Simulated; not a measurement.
Crystal: CrN.

```
Cr N
1.0
     2.60648    0.00000    0.00000
     0.00000    2.60648    0.00000
     0.00000    0.00000    2.60648
Cr N
1 1
Direct
  0.00000 0.00000 0.00000
  0.50000 0.50000 0.50000
```

The cell comes from a database or a generator and needn't be the stable form of this composition.

Base run:

```yaml
Program: an electronic-structure code
Functional: PBE
Potentials_or_basis: built-in PAW
Cutoff: "420 eV (not typed: the program's choice for these potentials)"
k_mesh: 10 × 10 × 10
Occupations: fermi-dirac, width 0.05 eV
Spin: collinear spin, ferromagnetic start
Starting_moments: "[3.0, 0.0] μB"
Hubbard_terms: Cr d U = 8 eV
```

Its results: band gap on the k mesh none (metal or under the smearing width); pressure 42.4 GPa; net moment 3.01 μB per cell; site moments Cr +3.46; N -0.96 μB.

Problem. The run is repeated on the same cell with these changes: hubbard terms from Cr d U = 8 eV to Cr d U = 4 eV. What comes out?

Solution. Band gap on the k mesh none (metal or under the smearing width); pressure 24.4 GPa; net moment 3.00 μB per cell; site moments Cr +3.18; N -0.65 μB.

Caveats: the magnetic or orbital state may not be the lowest; a cell with one magnetic atom can't hold antiferromagnetic order, which such compounds often take; the pressure on the cell as given is tens of GPa (some runs).

Time and hardware: of two timed runs behind this (PBE+U band structure; inputs of 2 atoms), the shorter took 5.1 s of wall time and the longer 22 s, on 2 threads of Arm Neoverse N1. Launch command: `dft run input.yaml --threads 2 --pin off --max-ram 5632MiB --backend cpu --events-out ev --progress --plain --runs-dir out`. The hosts were shared, and the program was a development build.
